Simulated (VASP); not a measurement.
**SrZrN2 in VASP: how settings move the PBE single point**

The PBE single point of an ordered 4-atom cell of SrZrN2 on the rocksalt lattice, under +2.0 % strain along z alone is repeated with altered inputs. Which of them can be trusted? This is a trial cell built on a prototype, not taken from a measured structure, and it needn't be the compound's ground state.

The runs shown are made with VASP 6.6.1. PAW datasets, plane waves. (Calculated; spin-unpolarised; the phase may be known or hypothetical.)

### 1 The system as given

The cell comes from an earlier relaxation with r2SCAN in another program, then strained, with the atoms relaxed again.

Space group R-3m (No. 166), trigonal; conventional cell a = 3.373 Å, c = 18.105 Å, 14.87 Å³ an atom. Sr has 6 N at 2.66 Å; Zr has 6 N at 2.29 Å; N has 3 Zr at 2.29 Å and 3 Sr at 2.66 Å.

The structure in full:

```
CELL_PARAMETERS angstrom
1.68648 0.97369 6.03503
-1.68648 0.97369 6.03503
0.00000 -1.94738 6.03503
ATOMIC_POSITIONS crystal
Sr 0.00000 0.00000 0.00000
Zr 0.50000 0.50000 0.50000
N 0.23309 0.23309 0.23309
N 0.76691 0.76691 0.76691
```

### 2 Baseline

File INCAR:

```
ENCUT = 520.000000
SIGMA = 0.020000
EDIFF = 1.00e-07
GGA = PE
PREC = Accurate
IBRION = -1
ISIF = 2
ISMEAR = -1
NBANDS = 24
NELM = 120
NSW = 0
LASPH = .TRUE.
LCHARG = .FALSE.
LWAVE = .FALSE.
LREAL = .FALSE.
```

File KPOINTS:

```
KPOINTS created by Atomic Simulation Environment
0
Gamma
8 8 8
0 0 0
```

File POSCAR:

```
Sr Zr N
 1.0000000000000000
     1.6864794299269636    0.9736893528677657    6.0350345359973110
    -1.6864794299269636    0.9736893528677657    6.0350345359973110
     0.0000000000000000   -1.9473787056855321    6.0350345360053783
 Sr  Zr  N
   1   1   2
Cartesian
  1.6864794299269636  0.9736893528677657  6.0350345359973110
  0.0000000000000000  0.0000000000249999  9.0525518040000019
  0.0000000000000000  0.0000000000116542  4.2200742842763219
  0.0000000000000001  0.0000000000383451 13.8850293237236802
```

A file KPOINTS_OPT adds named points for the levels; it doesn't enter the self-consistent loop.

Potentials: the recommended PBE PAW datasets, 32 valence electrons.

Launch:

```bash
> mpirun -np 1 vasp_std
```

The closing lines of the self-consistent loop in OSZICAR:

```text
DAV:  13    -0.321192429547E+02   -0.11887E-06   -0.12646E-05  4080   0.292E-02    0.118E-02
DAV:  14    -0.321192445025E+02   -0.15477E-05   -0.21734E-06  4352   0.952E-03    0.253E-03
DAV:  15    -0.321192444334E+02    0.69063E-07   -0.91871E-08  2912   0.218E-03
   1 F= -.32119244E+02 E0= -.32119241E+02  d E =-.635531E-05
```

Run time: 2 min. Hardware: 1 MPI rank of Intel Xeon 6975P-C, shared host; peak memory 0.4 GiB.

Values of the reference: energy (σ→0) -32.1192 eV, pressure -1.21 GPa, gap on the mesh 0.24 eV.

### 3 Try 1

Changes to INCAR since step 2:

```diff
@@ -3,3 +3,2 @@
 EDIFF = 1.00e-07
-GGA = PE
 PREC = Accurate
@@ -15 +14,2 @@
 LREAL = .FALSE.
+GGA = PS
```

KPOINTS is that of step 2.

POSCAR is that of step 2.

Launch:

```bash
> mpirun -np 1 vasp_std
```

Standard output, without the iteration lines:

```text
POSCAR found type information on POSCAR SrZrN
 POSCAR found :  3 types and       4 ions
 -----------------------------------------------------------------------------
|                                                                             |
|                                                                             |
|     You enforced a specific xc type in the INCAR file but a different       |
|     I HOPE YOU KNOW WHAT YOU ARE DOING!                                     |
|                                                                             |
 -----------------------------------------------------------------------------

 LDA part: xc-table for (Slater+PW92), standard interpolation
 POSCAR, INCAR and KPOINTS ok, starting setup
 FFT: planning ... GRIDC
 FFT: planning ... GRID_SOFT
 FFT: planning ... GRID
 WAVECAR not read
 entering main loop
```

OSZICAR:

```text
N       E                     dE             d eps       ncg     rms          rms(c)
DAV:   1     0.214275528618E+03    0.21428E+03   -0.17009E+04  3120   0.133E+03
DAV:   2    -0.247192895529E+02   -0.23899E+03   -0.22316E+03  3840   0.336E+02
DAV:   3    -0.399650264322E+02   -0.15246E+02   -0.15121E+02  5256   0.732E+01
DAV:   4    -0.405729518361E+02   -0.60793E+00   -0.60741E+00  4144   0.118E+01
DAV:   5    -0.405810321672E+02   -0.80803E-02   -0.80800E-02  4552   0.138E+00    0.288E+01
DAV:   6    -0.342309567748E+02    0.63501E+01   -0.32345E+01  3832   0.311E+01    0.241E+01
DAV:   7    -0.339628403411E+02    0.26812E+00   -0.32697E+00  4312   0.957E+00    0.137E+01
DAV:   8    -0.338904149884E+02    0.72425E-01   -0.38879E-01  4104   0.432E+00    0.111E+00
DAV:   9    -0.338854334581E+02    0.49815E-02   -0.32124E-02  4856   0.113E+00    0.829E-01
DAV:  10    -0.338852311212E+02    0.20234E-03   -0.50685E-03  4536   0.579E-01    0.188E-01
DAV:  11    -0.338852219351E+02    0.91861E-05   -0.56708E-04  4080   0.154E-01    0.119E-01
DAV:  12    -0.338852210273E+02    0.90774E-06   -0.11098E-04  4160   0.796E-02    0.290E-02
DAV:  13    -0.338852196355E+02    0.13918E-05   -0.13020E-05  4040   0.293E-02    0.136E-02
DAV:  14    -0.338852201729E+02   -0.53737E-06   -0.12974E-06  4560   0.781E-03    0.234E-03
DAV:  15    -0.338852200757E+02    0.97203E-07   -0.57378E-08  2512   0.185E-03
   1 F= -.33885220E+02 E0= -.33885205E+02  d E =-.300114E-04
```

OUTCAR, selected sections:

```text
k-points           NKPTS =     65   k-points in BZ     NKDIM =     65   number of bands    NBANDS=     24

   NELECT =      32.0000    total number of electrons

   dimension x,y,z NGX =    48 NGY =   48 NGZ =   48
   dimension x,y,z NGXF=    96 NGYF=   96 NGZF=   96

  energy-cutoff  :      520.00
  volume of cell :       59.46
      direct lattice vectors                 reciprocal lattice vectors
     1.686479430  0.973689353  6.035034536     0.296475599  0.171170267  0.055233045
    -1.686479430  0.973689353  6.035034536    -0.296475599  0.171170267  0.055233045
     0.000000000 -1.947378706  6.035034536     0.000000000 -0.342340534  0.055233045

 k-points in reciprocal lattice and weights: KPOINTS created by Atomic Simulation Env
   0.00000000  0.00000000  0.00000000       0.002
   0.12500000  0.00000000  0.00000000       0.012
   0.25000000  0.00000000  0.00000000       0.012
   0.37500000  0.00000000  0.00000000       0.012
   0.50000000  0.00000000  0.00000000       0.006
   0.12500000  0.12500000  0.00000000       0.012
   0.25000000  0.12500000  0.00000000       0.023
   0.37500000  0.12500000  0.00000000       0.023
[... 57 more k-points ...]

 E-fermi :   5.9548

 k-point     1 :       0.0000    0.0000    0.0000
  band No.  band energies     occupation
      1     -42.2597      2.00000
      2     -28.0696      2.00000
      3     -20.4716      2.00000
      4     -20.0555      2.00000
      5     -20.0555      2.00000
      6     -10.4752      2.00000
      7      -9.6066      2.00000
      8      -9.6066      2.00000
      9      -7.3836      2.00000
     10      -5.2618      2.00000
     11       1.5787      2.00000
     12       3.0837      2.00000
     13       3.0837      2.00000
     14       5.5640      2.00000
     15       5.8731      1.96690
     16       5.8731      1.96690
     17       7.8921      0.00000
     18       8.4487      0.00000
     19       8.4487      0.00000
     20       9.5682      0.00000
     21      10.8921      0.00000
     22      10.8921      0.00000
     23      11.7311      0.00000
     24      12.5766      0.00000

 k-point     2 :       0.1250    0.0000    0.0000
  band No.  band energies     occupation
      1     -42.2513      2.00000
      2     -28.0417      2.00000
      3     -20.4507      2.00000
      4     -20.1489      2.00000
      5     -20.0743      2.00000
      6     -10.4138      2.00000
      7      -9.8865      2.00000
      8      -9.6548      2.00000
      9      -7.1139      2.00000
     10      -5.4519      2.00000
     11       1.9167      2.00000
     12       3.1194      2.00000
     13       3.2247      2.00000
     14       4.8752      2.00000
     15       5.4187      2.00000
     16       5.5271      2.00000
     17       8.1251      0.00000
     18       8.6103      0.00000
     19       8.9483      0.00000
     20       9.9242      0.00000
     21      10.4913      0.00000
     22      11.2604      0.00000
     23      11.7543      0.00000
     24      12.5647      0.00000

[... the tables of k-points 3 to 65 left out ...]

  Total       -1.5712876     -1.5712876     -3.5654316      0.0000000     -0.0000000      0.0000000
  in kB      -42.3383368    -42.3383368    -96.0705354      0.0000000     -0.0000000      0.0000000
  external PRESSURE =     -60.2490696 kB  Pullay stress =       0.0000000 kB

 POSITION                                       TOTAL-FORCE (eV/Angst)
 -----------------------------------------------------------------------------------
      0.00000      0.00000      0.00000         0.000000      0.000000      0.000000
      0.00000      0.00000      9.05255        -0.000000      0.000000      0.000000
      0.00000      0.00000      4.22007         0.000000     -0.000000     -0.062724
      0.00000      0.00000     13.88503         0.000000      0.000000      0.062724
 -----------------------------------------------------------------------------------
    total drift:                                0.000000      0.000000      0.000000

  FREE ENERGIE OF THE ION-ELECTRON SYSTEM (eV)
  ---------------------------------------------------
  free  energy   TOTEN  =       -33.8852200757 eV

  energy  without entropy=      -33.8851900642  energy(sigma->0) =      -33.88520507
```

It took 96 s on 1 MPI rank of Intel Xeon 6975P-C, shared host; peak memory 0.39 GiB.

Changed: GGA = PS. The run ends normally. Its total energy is on another scale than the reference's; the pressure goes from -1.2 to -6.0 GPa, the gap on the mesh goes from 0.24 to 0.17 eV. The functional is now PBEsol, on datasets made with PBE.

### 4 Try 2

INCAR is that of step 2.

File KPOINTS:

```
KPOINTS created by Atomic Simulation Environment
0
Gamma
5 5 5
0 0 0
```

POSCAR is that of step 2.

Launch:

```bash
> mpirun -np 1 vasp_std
```

Standard output, without the iteration lines:

```text
POSCAR found type information on POSCAR SrZrN
 POSCAR found :  3 types and       4 ions
 LDA part: xc-table for (Slater+PW92), standard interpolation
 POSCAR, INCAR and KPOINTS ok, starting setup
 FFT: planning ... GRIDC
 FFT: planning ... GRID_SOFT
 FFT: planning ... GRID
 WAVECAR not read
 entering main loop
```

OSZICAR:

```text
N       E                     dE             d eps       ncg     rms          rms(c)
DAV:   1     0.225396159042E+03    0.22540E+03   -0.17153E+04   912   0.133E+03
DAV:   2    -0.230499683359E+02   -0.24845E+03   -0.23233E+03  1128   0.337E+02
DAV:   3    -0.387335240331E+02   -0.15684E+02   -0.15550E+02  1520   0.745E+01
DAV:   4    -0.393646666828E+02   -0.63114E+00   -0.63061E+00  1176   0.119E+01
DAV:   5    -0.393715940338E+02   -0.69274E-02   -0.69271E-02  1336   0.131E+00    0.280E+01
DAV:   6    -0.323864536923E+02    0.69851E+01   -0.35877E+01  1128   0.328E+01    0.235E+01
DAV:   7    -0.321512860142E+02    0.23517E+00   -0.35178E+00  1288   0.100E+01    0.134E+01
DAV:   8    -0.321001956186E+02    0.51090E-01   -0.33212E-01  1168   0.425E+00    0.110E+00
DAV:   9    -0.320968908830E+02    0.33047E-02   -0.26418E-02  1368   0.111E+00    0.817E-01
DAV:  10    -0.320972870082E+02   -0.39613E-03   -0.46161E-03  1264   0.554E-01    0.194E-01
DAV:  11    -0.320973164691E+02   -0.29461E-04   -0.47116E-04  1280   0.139E-01    0.105E-01
DAV:  12    -0.320973390396E+02   -0.22570E-04   -0.96214E-05  1192   0.724E-02    0.343E-02
DAV:  13    -0.320973375350E+02    0.15045E-05   -0.14863E-05  1160   0.315E-02    0.133E-02
DAV:  14    -0.320973386963E+02   -0.11613E-05   -0.19157E-06  1272   0.893E-03    0.303E-03
DAV:  15    -0.320973386185E+02    0.77852E-07   -0.86053E-08   880   0.206E-03
   1 F= -.32097339E+02 E0= -.32097338E+02  d E =-.790406E-06
```

OUTCAR, selected sections:

```text
k-points           NKPTS =     19   k-points in BZ     NKDIM =     19   number of bands    NBANDS=     24

   NELECT =      32.0000    total number of electrons

   dimension x,y,z NGX =    48 NGY =   48 NGZ =   48
   dimension x,y,z NGXF=    96 NGYF=   96 NGZF=   96

  energy-cutoff  :      520.00
  volume of cell :       59.46
      direct lattice vectors                 reciprocal lattice vectors
     1.686479430  0.973689353  6.035034536     0.296475599  0.171170267  0.055233045
    -1.686479430  0.973689353  6.035034536    -0.296475599  0.171170267  0.055233045
     0.000000000 -1.947378706  6.035034536     0.000000000 -0.342340534  0.055233045

 k-points in reciprocal lattice and weights: KPOINTS created by Atomic Simulation Env
   0.00000000  0.00000000  0.00000000       0.008
   0.20000000  0.00000000 -0.00000000       0.048
   0.40000000  0.00000000  0.00000000       0.048
   0.20000000  0.20000000 -0.00000000       0.048
   0.40000000  0.20000000  0.00000000       0.096
  -0.40000000  0.20000000 -0.00000000       0.096
  -0.20000000  0.20000000  0.00000000       0.048
   0.40000000  0.40000000  0.00000000       0.048
[... 11 more k-points ...]

 E-fermi :   6.2317

 k-point     1 :       0.0000    0.0000    0.0000
  band No.  band energies     occupation
      1     -42.2520      2.00000
      2     -28.0750      2.00000
      3     -20.4287      2.00000
      4     -20.0100      2.00000
      5     -20.0100      2.00000
      6     -10.4264      2.00000
      7      -9.6052      2.00000
      8      -9.6052      2.00000
      9      -7.2658      2.00000
     10      -5.1989      2.00000
     11       1.7904      2.00000
     12       3.2631      2.00000
     13       3.2631      2.00000
     14       5.7269      2.00000
     15       6.0352      1.99989
     16       6.0352      1.99989
     17       8.1139      0.00000
     18       8.6331      0.00000
     19       8.6331      0.00000
     20       9.7728      0.00000
     21      11.0464      0.00000
     22      11.0464      0.00000
     23      11.9279      0.00000
     24      12.7215      0.00000

 k-point     2 :       0.2000    0.0000   -0.0000
  band No.  band energies     occupation
      1     -42.2326      2.00000
      2     -28.0102      2.00000
      3     -20.3808      2.00000
      4     -20.2220      2.00000
      5     -20.0533      2.00000
      6     -10.2846      2.00000
      7     -10.1960      2.00000
      8      -9.7151      2.00000
      9      -6.6959      2.00000
     10      -5.6024      2.00000
     11       2.4955      2.00000
     12       3.3036      2.00000
     13       3.5746      2.00000
     14       4.2001      2.00000
     15       5.3742      2.00000
     16       5.4377      2.00000
     17       8.2136      0.00000
     18       9.3045      0.00000
     19       9.6359      0.00000
     20      10.0533      0.00000
     21      10.6860      0.00000
     22      11.9181      0.00000
     23      11.9294      0.00000
     24      12.8663      0.00000

[... the tables of k-points 3 to 19 left out ...]

  Total        0.3075126      0.3075126     -1.8555982      0.0000000     -0.0000000      0.0000000
  in kB        8.2859263      8.2859263    -49.9990834      0.0000000     -0.0000000      0.0000000
  external PRESSURE =     -11.1424103 kB  Pullay stress =       0.0000000 kB

 POSITION                                       TOTAL-FORCE (eV/Angst)
 -----------------------------------------------------------------------------------
      0.00000      0.00000      0.00000         0.000000      0.000000      0.000000
      0.00000      0.00000      9.05255        -0.000000     -0.000000      0.000000
      0.00000      0.00000      4.22007        -0.000000      0.000000      0.017705
      0.00000      0.00000     13.88503        -0.000000     -0.000000     -0.017705
 -----------------------------------------------------------------------------------
    total drift:                                0.000000      0.000000      0.000000

  FREE ENERGIE OF THE ION-ELECTRON SYSTEM (eV)
  ---------------------------------------------------
  free  energy   TOTEN  =       -32.0973386185 eV

  energy  without entropy=      -32.0973378281  energy(sigma->0) =      -32.09733822
```

Run time: 34 s. Hardware: 1 MPI rank of Intel Xeon 6975P-C, shared host; peak memory 0.34 GiB.

Changed: mesh 5×5×5. The run ends normally. Against the reference the energy moves by +5.5 meV/atom; the gap on the mesh goes from 0.24 to 0.41 eV. These settings are too coarse to quote the result as the crystal's.

### 5 Side by side

| run | changed | ending | energy change (meV/atom) | pressure (GPa) | gap on the mesh (eV; negative: overlap) | electronic steps | time | usable |
| --- | --- | --- | --- | --- | --- | --- | --- | --- |
| ref. | – | converged | 0 | -1.2 | 0.24 | 15 | 2 min | yes |
| 1 | GGA = PS | converged | – | -6.0 | 0.17 | 15 | 96 s | yes |
| 2 | mesh 5×5×5 | converged | 5.5 | -1.1 | 0.41 | 15 | 34 s | no |

What this shows: Of 2 altered inputs, 1 ended normally on a faulty or unsound input, 1 gave usable results.
